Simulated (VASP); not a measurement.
## CaS: single point with PBE

Crystal: CaS.

```
CELL_PARAMETERS angstrom
0.00000 3.14270 3.14270
3.14270 0.00000 3.14270
3.14270 3.14270 0.00000
ATOMIC_POSITIONS crystal
Ca 0.00000 0.00000 0.00000
S 0.25000 0.25000 0.25000
```

The cell was built by a generator and needn't be a form met in nature.

```yaml
Program: VASP 6.6.1
Task: single point
Functional: PBE
Potentials_or_basis: VASP PAW PBE potentials, release 64 (Ca_sv, S)
Cutoff: 520 eV
k_mesh: 6 × 6 × 6
Occupations: gaussian, width 0.01 eV
Spin: no spin polarisation
```

```yaml
Pressure: 0.4 GPa
Band_gap_on_the_k_mesh: 3.66 eV, indirect (least direct gap 3.81 eV)
```

Levels at points of the mesh, in eV from the valence-band top:
| k point | band 5 | band 6 | band 7 | band 8 | band 9 | band 10 | band 11 | band 12 |
| --- | --- | --- | --- | --- | --- | --- | --- | --- |
| (0.00, 0.00, 0.00) | -9.94 | -0.15 | -0.15 | -0.15 | 3.66 | 5.83 | 5.83 | 7.88 |
| (0.50, 0.00, 0.00) | -9.62 | -1.14 | -0.04 | -0.04 | 5.51 | 5.97 | 5.97 | 6.44 |
| (0.50, 0.50, 0.00) | -9.52 | -1.20 | 0.00 | 0.00 | 3.85 | 5.42 | 6.68 | 6.68 |

Run time: 15 s on 1 thread of Intel(R) Xeon(R) Platinum 8259CL CPU @ 2.50GHz (Skylake/Cascade Lake), on a shared host, peak memory 0.2 GiB.

A k mesh can miss the band edges. As with any semilocal functional, this PBE gap is likely too small.
